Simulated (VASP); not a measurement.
# NiO: relaxed cell and band gap, by functional

NiO, Fm-3m (no. 225), 2 atoms in the cell.

| Functional | Volume (Å³/atom) | Change from the starting volume (fraction) | Gap, path and mesh (eV) | Moment (μB/cell) | Time (s) |
|---|---|---|---|---|---|
| TM (libxc) | 9.21 | 0.015 | 0.00 | 1.99 | 455 |
| MN15-L (libxc) | 9.51 | 0.048 | 1.10 | 2.00 | 639 |
| mBEEF (libxc) | 9.19 | 0.013 | 0.63 | 2.00 | 402 |
| r2SCAN (libxc) | 9.17 | 0.011 | 0.74 | 2.00 | 292 |

Limits: Only one ferromagnetic start was run, so another order may lie lower, and runs that end with different moments don't compare functionals or settings alone; row 1: semilocal functionals, and a ferromagnetic order set by the start, often leave transition-metal compounds without the gap that they have.

## Input of the first row

INCAR.step1:
```
SYSTEM = NiO
  PREC = Accurate
  ENCUT = 600
  EDIFF = 1E-5
  ISMEAR = 0
  SIGMA = 0.02
  LREAL = .FALSE.
  LASPH = .TRUE.
  GGA_COMPAT = .FALSE.
  ALGO = Normal
  NELM = 150
  ISIF = 2
  LWAVE = .TRUE.
  LCHARG = .FALSE.
  ISPIN = 2
  MAGMOM = 1 0
  LORBIT = 11
  LMAXMIX = 4
  GGA = PE
  KPAR = 4
```

INCAR.step2, as INCAR.step1 but for:
```
- EDIFF = 1E-5
- ISIF = 2
- LWAVE = .TRUE.
- GGA = PE
+ EDIFF = 1E-7
+ ISIF = 3
+ LWAVE = .FALSE.
+ METAGGA = LIBXC
+ LIBXC1 = MGGA_X_TM
+ LIBXC2 = MGGA_C_TM
+ LMIXTAU = .TRUE.
+ IBRION = 2
+ EDIFFG = -0.005
+ NSW = 60
+ ISTART = 1
```

INCAR.step3, as INCAR.step2 but for:
```
- NSW = 60
- ISTART = 1
+ NSW = 40
```

INCAR.step4, as INCAR.step3 but for:
```
- ISIF = 3
- IBRION = 2
- EDIFFG = -0.005
- NSW = 40
+ ISIF = 2
+ NBANDS = 19
```

KPOINTS:
```
k-points
0
Gamma
  8 8 8
```

KPOINTS_OPT:
```
path GXWKGLUWLK,UX
8
line-mode
reciprocal
 0.0000000000  0.0000000000  0.0000000000  G
 0.5000000000  0.0000000000  0.5000000000  X

 0.5000000000  0.0000000000  0.5000000000  X
 0.5000000000  0.2500000000  0.7500000000  W

 0.5000000000  0.2500000000  0.7500000000  W
 0.3750000000  0.3750000000  0.7500000000  K

 0.3750000000  0.3750000000  0.7500000000  K
 0.0000000000  0.0000000000  0.0000000000  G

 0.0000000000  0.0000000000  0.0000000000  G
 0.5000000000  0.5000000000  0.5000000000  L

 0.5000000000  0.5000000000  0.5000000000  L
 0.6250000000  0.2500000000  0.6250000000  U

 0.6250000000  0.2500000000  0.6250000000  U
 0.5000000000  0.2500000000  0.7500000000  W

 0.5000000000  0.2500000000  0.7500000000  W
 0.5000000000  0.5000000000  0.5000000000  L

 0.5000000000  0.5000000000  0.5000000000  L
 0.3750000000  0.3750000000  0.7500000000  K

 0.6250000000  0.2500000000  0.6250000000  U
 0.5000000000  0.0000000000  0.5000000000  X
```

POSCAR.step1:
```
NiO
1.0
    0.0000000000      2.0859016414      2.0859016414
    2.0859016414      0.0000000000      2.0859016414
    2.0859016414      2.0859016414      0.0000000000
Ni O
1 1
Direct
    0.0000000000      0.0000000000      0.0000000000
    0.5000000000      0.5000000000      0.5000000000
```

Commands (each step's output is kept before the next begins):
```
cat potpaw_PBE.64/Ni/POTCAR potpaw_PBE.64/O/POTCAR > POTCAR
cp INCAR.step1 INCAR
cp POSCAR.step1 POSCAR
mpirun -np 4 vasp_std > vasp.out
cp INCAR.step2 INCAR
mpirun -np 4 vasp_std > vasp.out
cp CONTCAR POSCAR
rm WAVECAR CHG
cp INCAR.step3 INCAR
mpirun -np 4 vasp_std > vasp.out
cp CONTCAR POSCAR
rm WAVECAR CHG
cp INCAR.step4 INCAR
mpirun -np 4 vasp_std > vasp.out
```

Changes of the last row against the first:
```
(steps 2 and 3 and 4)
- LIBXC1 = MGGA_X_TM
- LIBXC2 = MGGA_C_TM
+ LIBXC1 = MGGA_X_R2SCAN
+ LIBXC2 = MGGA_C_R2SCAN
```

VASP 6.6.1 took 455 s on 4 cores (AMD EPYC 7R43 (Zen 3)), a shared host.
